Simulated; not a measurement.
Computed with an electronic-structure code, DFT PBE, scalar-relativistic, plane waves, PAW. Settings: cutoff 420 eV, Γ-centred meshes spaced at most about 0.3 Å⁻¹, and about 0.25 Å⁻¹ or finer for metals (2π included), Gaussian smearing. No spin polarisation in the final relaxations.

All energies are static (0 K, no zero-point motion).

Two forms of ScTiN2 were relaxed alike.

A.

```cif
data_structure
_symmetry_space_group_name_H-M 'P4/mmm'
_symmetry_Int_Tables_number 123
_cell_length_a 5.1485
_cell_length_b 5.1485
_cell_length_c 3.7600
_cell_angle_alpha 90.000
_cell_angle_beta 90.000
_cell_angle_gamma 90.000
_cell_volume 99.67
loop_
_atom_site_label
_atom_site_type_symbol
_atom_site_symmetry_multiplicity
_atom_site_Wyckoff_symbol
_atom_site_fract_x
_atom_site_fract_y
_atom_site_fract_z
_atom_site_occupancy
Sc1 Sc 1 d 0.50000 0.50000 0.50000 1
Ti1 Ti 1 b 0.00000 0.00000 0.50000 1
N1 N 1 a 0.00000 0.00000 0.00000 1
N2 N 1 c 0.50000 0.50000 0.00000 1
```

B.

```cif
data_structure
_symmetry_space_group_name_H-M 'P-6m2'
_symmetry_Int_Tables_number 187
_cell_length_a 3.2837
_cell_length_b 3.2837
_cell_length_c 6.0107
_cell_angle_alpha 90.000
_cell_angle_beta 90.000
_cell_angle_gamma 120.000
_cell_volume 56.13
loop_
_atom_site_label
_atom_site_type_symbol
_atom_site_symmetry_multiplicity
_atom_site_Wyckoff_symbol
_atom_site_fract_x
_atom_site_fract_y
_atom_site_fract_z
_atom_site_occupancy
Sc1 Sc 1 b 0.00000 0.00000 0.50000 1
Ti1 Ti 1 e 0.66667 0.33333 0.00000 1
N1 N 2 i 0.66667 0.33333 0.69114 1
```

Question: Which is lower in energy, and by how much?

Answer: B is lower, by 1.41 eV/atom. A has space group P4/mmm (No. 123), 24.9 Å³/atom and no gap on its mesh; B has space group P-6m2 (No. 187), 14.0 Å³/atom and no gap. Counting N atoms around Sc and Ti (those within 1.25 times the shortest such distance or 1.15 times the sum of covalent radii, 1.27 where that leaves under three), A has Sc 2, Ti 2 and B has Sc 6, Ti 2. The denser one is the lower, and pressure would at first widen the difference. In A, Sc is surrounded by 2 N at 1.88 Å; Ti has 2 N at 1.88 Å; around N on its first site lie 2 Ti at 1.88 Å; 1 more site not described. In B, around Sc lie 6 N at 2.22 Å, 6 Sc at 3.28 Å and 6 Ti at 3.55 Å; around Ti lie 2 N at 1.86 Å, 6 Ti at 3.28 Å and 6 Sc at 3.55 Å; N is surrounded by 1 Ti at 1.86 Å, 3 Sc at 2.22 Å and 1 N at 2.30 Å. Both come from invented guesses. A third cell relaxed alike, in P4/mmm, lies 1.11 eV/atom below the lower of the two.

Cells relaxed within their symmetry can be saddle points.

Cost: 3 of the runs behind this (PBE cell relaxation; inputs of 4 atoms) took 1.9 to 2.4 min of wall time each, on one thread of Arm Neoverse V1. Launch command: `dft run input.yaml --threads 1 --pin off --max-ram 2560MiB --backend cpu --events-out ev --progress --plain --runs-dir out`. The hosts were shared with other jobs. The program was a development build.
